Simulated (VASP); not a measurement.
# CdSe, GW0 in imaginary time, energies updated in G on PBE: which settings are enough?

CdSe, F-43m (no. 216), 2 atoms in the cell. PBE, GW; PAW potentials Cd_GW, Se_GW (PBE set). VASP 6.6.1.

Wanted: quasiparticle gap at the zone centre within 0.1 eV; correction of the gap between the band edges on the mesh within 0.1 eV.

GW scheme: evGW0 low-scaling; Iterations: 4; Orbital cutoff (eV): 300.

Correction of the gap between the band edges on the mesh: the quasiparticle gap less the starting one, each between the band edges on the mesh, wherever they lie.

POSCAR:
```
CdSe
1.0
    0.0000000000      3.0702711986      3.0702711986
    3.0702711986      0.0000000000      3.0702711986
    3.0702711986      3.0702711986      0.0000000000
Cd Se
1 1
Direct
    0.0000000000      0.0000000000      0.0000000000
    0.2500000000      0.2500000000      0.2500000000
```

The series start from Grid for exchange (PRECFOCK): Normal; Frequency points: 12; Response cutoff (eV): 130; Band count (at most all that the basis holds): filled + 1.5 x plane waves under ENCUTGW; k mesh: 2 2 2; Groups of time points: set by MAXMEM. Each series keeps the choices made before it, and each single choice may use up half of a tolerance. Times cover all steps of a run.

## Grid for exchange (PRECFOCK)

| Grid for exchange (PRECFOCK) | Quasiparticle gap at the zone centre (eV) | Correction of the gap between the band edges on the mesh (eV) | Time (s) |
|---|---|---|---|
| Normal | 1.04 | 0.68 | 1764 |
| Fast | 1.04 | 0.68 | 342 |
| Low | 1.04 | 0.68 | 342 |

Chosen: Low, the fastest of those that stay within half of the tolerance.

## Frequency points

| Frequency points | Quasiparticle gap at the zone centre (eV) | Correction of the gap between the band edges on the mesh (eV) |
|---|---|---|
| 4 | 9.96 | 9.59 |
| 6 | 4.18 | 0.33 |
| 8 | 1.06 | 0.69 |
| 12 | 1.04 | 0.68 |
| 16 | 1.02 | 0.66 |
| 20 (reference) | 1.03 | 0.67 |

Chosen: 8, the loosest value from which every tighter one stays within half of the tolerance.

## Response cutoff (eV)

| Response cutoff (eV) | Quasiparticle gap at the zone centre (eV) | Correction of the gap between the band edges on the mesh (eV) |
|---|---|---|
| 50 | 0.90 | 0.53 |
| 75 | 0.97 | 0.61 |
| 100 | 1.02 | 0.66 |
| 130 | 1.06 | 0.69 |
| 160 (reference) | 1.08 | 0.71 |

Chosen: 130.

## Band count (at most all that the basis holds)

| Band count (at most all that the basis holds) | Quasiparticle gap at the zone centre (eV) | Correction of the gap between the band edges on the mesh (eV) |
|---|---|---|
| filled + 0.15 x plane waves under ENCUTGW | 1.06 | 0.69 |
| filled + 0.3 x plane waves under ENCUTGW | 1.00 | 0.63 |
| filled + 0.6 x plane waves under ENCUTGW | 1.08 | 0.71 |
| filled + 1.0 x plane waves under ENCUTGW | 1.06 | 0.70 |
| filled + 1.5 x plane waves under ENCUTGW | 1.06 | 0.69 |
| filled + 2.0 x plane waves under ENCUTGW (reference) | 1.05 | 0.69 |

Chosen: filled + 0.6 x plane waves under ENCUTGW.

## k mesh

| k mesh | Quasiparticle gap at the zone centre (eV) | Correction of the gap between the band edges on the mesh (eV) |
|---|---|---|
| 2 2 2 | 1.08 | 0.71 |
| 3 3 3 | 1.11 | 0.62 |
| 4 4 4 (reference) | 1.06 | 0.54 |

Chosen: 4 4 4; the next looser run is off by more than half of the tolerance, so convergence isn't shown beyond this value.

## Groups of time points

| Groups of time points | Quasiparticle gap at the zone centre (eV) | Correction of the gap between the band edges on the mesh (eV) |
|---|---|---|
| set by MAXMEM | 1.06 | 0.54 |
| 2 | 1.06 | 0.54 |
| 4 | 1.06 | 0.54 |

Chosen: set by MAXMEM.

Also changed on the way: bands in all (NBANDS): 124.

A joint check of all choices isn't shown.

## The input

INCAR.step1:
```
PREC = Accurate ; ENCUT = 300
ISMEAR = 0 ; SIGMA = 0.05
LASPH = T ; LREAL = F
GGA = PE ; ALGO = Normal
EDIFF = 1E-8 ; NELM = 150
LWAVE = T ; LCHARG = F
```

INCAR.step2, as INCAR.step1 but for:
```
- ALGO = Normal
- NELM = 150
+ ALGO = Exact
+ NELM = 1
+ ISTART = 1
+ NBANDS = 124
+ LOPTICS = T
```

INCAR.step3:
```
PREC = Accurate ; ENCUT = 300
ISMEAR = 0 ; SIGMA = 0.05
LASPH = T ; LREAL = F
GGA = PE ; ALGO = EVGW0R
NBANDS = 124 ; NBANDSGW = 13
ENCUTGW = 130 ; NOMEGA = 8
PRECFOCK = Low ; ISTART = 1
LWAVE = F ; LCHARG = F
NELMGW = 4 ; MAXMEM = 1800
LFOCKSTD = T
```

KPOINTS:
```
Automatic mesh
0
Gamma
  4 4 4
  0 0 0
```

Commands (each step's output is kept before the next begins):
```
cat potpaw_PBE.64/Cd_GW/POTCAR potpaw_PBE.64/Se_GW/POTCAR > POTCAR
cp INCAR.step1 INCAR
mpirun -np 4 vasp_std > vasp.out
cp INCAR.step2 INCAR
mpirun -np 4 vasp_std > vasp.out
cp INCAR.step3 INCAR
mpirun -np 4 vasp_std > vasp.out
```

Limits: the sum over empty states is short: their number is 0.6 times that of the plane waves under the response cutoff; the gap still moves in the last iteration; a renormalisation factor of 0.26 is outside the usual range.

The chosen input took VASP 6.6.1 2022 s on 4 cores (AMD EPYC 7R43 (Zen 3)), a shared host.

## An input that fails: NCORE = 2 in the GW step

It stopped.

Changes against the starting input:
```
(step 3)
+ NCORE = 2
```
